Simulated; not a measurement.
## Kick test of a cell of K₂PdBr₄

The cell was found from a structure generator's guess, not taken from experiment.

Method: DFT PBE, scalar-relativistic, plane waves, PAW. Settings: cutoff 420 eV, Γ-centred mesh 8×8×8 on the computed 7-atom cell, Gaussian smearing of 0.10 eV; no spin polarisation.

The cell below (7 atoms, space group I4/mmm (No. 139)) is relaxed within its symmetry.

```yaml
crystal:
  lattice:
    - [-2.66183, 2.66183, 8.10362]
    - [2.66183, -2.66183, 8.10362]
    - [2.66183, 2.66183, -8.10362]
  atoms:
    - { symbol: K, position: [0.36504, 0.36504, 0.00000] }
    - { symbol: K, position: [0.63496, 0.63496, 0.00000] }
    - { symbol: Pd, position: [0.00000, 0.00000, 0.00000] }
    - { symbol: Br, position: [0.50000, 0.00000, 0.50000] }
    - { symbol: Br, position: [0.00000, 0.50000, 0.50000] }
    - { symbol: Br, position: [0.15852, 0.15852, 0.00000] }
    - { symbol: Br, position: [0.84148, 0.84148, 0.00000] }
```

For the test it was strained at random (σ = 1.5 % a component), the atoms were moved at random (σ = 0.05 Å), and all was relaxed again on a coarse 4×4×4 mesh (in the run’s order of axes) with 0.20 eV smearing, with no symmetry imposed.

**Question.** Is the structure stable against such a distortion?

**Answer.** It returns, within 1 meV/atom of the unmoved cell on that mesh and with the same symmetry when read at 0.1 Å (Cm at 0.01 Å, so small strains and shifts remain). No instability shows in this cell; modes of other wave vectors, which need another repeat, aren't tested.

Wall-clock times with 7 atoms in the input, where recorded: PBE single point, 7.3 s; PBE cell relaxation (2 runs), 2.8 to 3.3 min each. They ran on one thread of Arm Neoverse V1. Launch command: `dft run input.yaml --threads 1 --pin off --max-ram 2560MiB --backend cpu --events-out ev --progress --plain --runs-dir out`. Each time covers all that its run computed. The hosts were shared, so the times are rough. The program was a development build.
